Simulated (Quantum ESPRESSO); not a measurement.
Crystal: PtRh.

```
Rh Pt
1.0
     0.00000    2.58333    2.58333
     2.58333    0.00000    2.58333
     2.58333    2.58333    0.00000
Rh Pt
1 1
Direct
  0.50000 0.50000 0.50000
  0.00000 0.00000 0.00000
```

The cell was built by a generator and needn't be a form met in nature.

```yaml
Program: Quantum ESPRESSO 7.5
Task: Wannier functions
Functional: LDA
Potentials_or_basis: GBRV 1.5 LDA
Cutoff: 612 eV
Density_cutoff: 4898 eV
k_mesh: 7 × 7 × 7
Occupations: fermi-dirac, width 0.05 eV
Spin: no spin polarisation
Iterations: 0
Form_of_the_LDA_correlation: PZ81
Mixing_beta: 0.5
Most_SCF_iterations: 120
SCF_threshold: 4e-10 Ry
k_mesh_for_the_Wannier_functions: 5 × 5 × 5
Projections: Rh spd, Pt spd
```

Start: atomic projections with disentanglement, frozen window up to 2.0 eV over the reference level; the lowest 6 bands are left out; no minimisation of the spread. The reference level is the Fermi level, or the middle of the gap.

**Question.** With atomic projections with disentanglement, how many functions result, how localised are they, and how well do they interpolate the bands?

**Answer.** 18 functions with spreads from 0.72 to 2.97 Å², 29.9 Å² in all; they miss the direct bands by 11 meV (root mean square).

Wannier functions:
| function | nearest atom | distance (Å) | spread (Å²) | on-site energy from the reference level (eV) |
| --- | --- | --- | --- | --- |
| 1 | 1 Rh | 0.00 | 2.44 | 7.82 |
| 2 | 1 Rh | 0.00 | 2.97 | 12.56 |
| 3 | 1 Rh | 0.00 | 2.97 | 12.56 |
| 4 | 1 Rh | 0.00 | 2.97 | 12.56 |
| 5 | 1 Rh | 0.00 | 0.72 | -1.44 |
| 6 | 1 Rh | 0.00 | 0.77 | -1.45 |
| 7 | 1 Rh | 0.00 | 0.77 | -1.45 |
| 8 | 1 Rh | 0.00 | 0.72 | -1.44 |
| 9 | 1 Rh | 0.00 | 0.77 | -1.45 |
| 10 | 2 Pt | 0.00 | 2.22 | 4.95 |
| 11 | 2 Pt | 0.00 | 2.78 | 11.94 |
| 12 | 2 Pt | 0.00 | 2.78 | 11.94 |
| 13 | 2 Pt | 0.00 | 2.78 | 11.94 |
| 14 | 2 Pt | 0.00 | 0.80 | -2.32 |
| 15 | 2 Pt | 0.00 | 0.87 | -2.33 |
| 16 | 2 Pt | 0.00 | 0.87 | -2.33 |
| 17 | 2 Pt | 0.00 | 0.80 | -2.32 |
| 18 | 2 Pt | 0.00 | 0.87 | -2.33 |

Parts of the spread (Å²): invariant 15.94, diagonal 0.121, off-diagonal 13.80, total 29.86. Against the direct bands the interpolation misses by 11 meV (root mean square) and 66 meV at most, for states up to 1 eV over the reference level.

Caveat: the k mesh is coarse; spin-orbit coupling is left out, which moves the levels of the heavy elements.

Time and hardware: the Quantum ESPRESSO run behind this (2 atoms in its input) needed 3.5 min of wall time on one thread of Arm Neoverse V1. The host was shared with other jobs, which can slow a run.
